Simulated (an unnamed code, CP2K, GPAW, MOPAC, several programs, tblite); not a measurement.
**Ga3AsP2 (ordering on zincblende) from semi-empirical methods to plane-wave DFT**

Ga3AsP2, ordered on the zincblende lattice (Imm2) with 6 atoms a cell, relaxed with r2SCAN in the unnamed code, was computed with several methods. It is orthorhombic, Imm2 (No. 44); a = 3.904 Å, b = 11.712 Å, c = 5.522 Å in the conventional setting, 21.04 Å³ an atom. P is surrounded by 4 Ga at 2.36–2.37 Å; Ga is surrounded by 3 P at 2.36–2.37 Å and 1 As at 2.45 Å; As is surrounded by 4 Ga at 2.43–2.45 Å; Ga is surrounded by 2 P at 2.36 Å and 2 As at 2.43 Å. Note: simulated data, non-magnetic, for a generated structure that need not be the stable one.

```
P Ga As
1.0
    -1.95202    5.85623    2.76077
     1.95202   -5.85623    2.76077
     1.95202    5.85623   -2.76077
P Ga As
2 3 1
Direct
  0.33291 0.00032 0.33259
  0.66773 0.00032 0.66741
  0.57338 0.74440 0.82898
  0.91542 0.74440 0.17102
  0.26134 0.76134 0.50000
  0.99922 0.99922 0.00000
```

Gaps and times are for a single point on this cell; volume and bulk modulus come from each method's own relaxation or energy curve at fixed shape, which is too stiff where a cell has free coordinates or axes. Times are rough, from shared hosts (Arm Neoverse V2), and each method has its own mesh and cell size. A double dagger marks a value from a curve with shape and coordinates held. PM6 (MOPAC): levels, charges or heat of formation failed a check of plausibility, so no values are given. PM6 (MOPAC), PM7 (MOPAC), GFN1-xTB (tblite), GFN2-xTB (tblite) treat a cluster of cells at its zone centre, which samples few k points: where these miss a band edge, the gap comes out too large for that reason alone. Gaps from k meshes are read at a limited set of points (mesh, symmetry points, PBE's band edges), so each method's own least gap may be somewhat smaller. xTB and the PM methods were fitted mostly to molecules, and can miss a solid's gap by electronvolts. Minimal bases can be far off for gaps. GLLB-SC's gap includes the derivative discontinuity. d marks a direct gap, i an indirect one (no mark: not told apart), a dash a value that wasn't computed or didn't pass its checks.

```
                              method              kind  gap (eV)  own volume (Å³/atom)  bulk modulus (GPa)  atoms computed  processor time
light PBE (260 eV and a coarse mesh)  light plane-wave    1.33 d                     –                   –               6           5.8 s
                   GFN1-xTB (tblite)     tight binding      0.74                     –                   –              72               –
                   GFN2-xTB (tblite)     tight binding      2.72                     –                   –              72               –
                         PM6 (MOPAC)    semi-empirical         –                     –                   –              72               –
                         PM7 (MOPAC)    semi-empirical      5.83                     –                   –              72               –
                      PBE/SZV (CP2K)       small basis    1.62 d                     –                   –               6               –
                                 PBE         semilocal    1.31 d                 21.76                 71‡               6            48 s
                     PBE/DZVP (CP2K)       small basis    1.27 d                     –                   –               6               –
                      GLLB-SC (GPAW)   model potential      2.20                     –                   –               6               –
                              r2SCAN         semilocal    1.75 i                 21.04                 82‡               6            92 s
```

Against r2SCAN (1.75 eV) and with closed or daggered gaps left aside, the nearest gap at the points sampled is that of PBE/SZV (CP2K) (-0.13 eV) and the farthest that of PM7 (MOPAC) (+4.08 eV). r2SCAN is only a yardstick of convenience: semilocal gaps usually lie below measured ones, which GLLB-SC and hybrids aim to mend.

Spin-orbit coupling is left out.
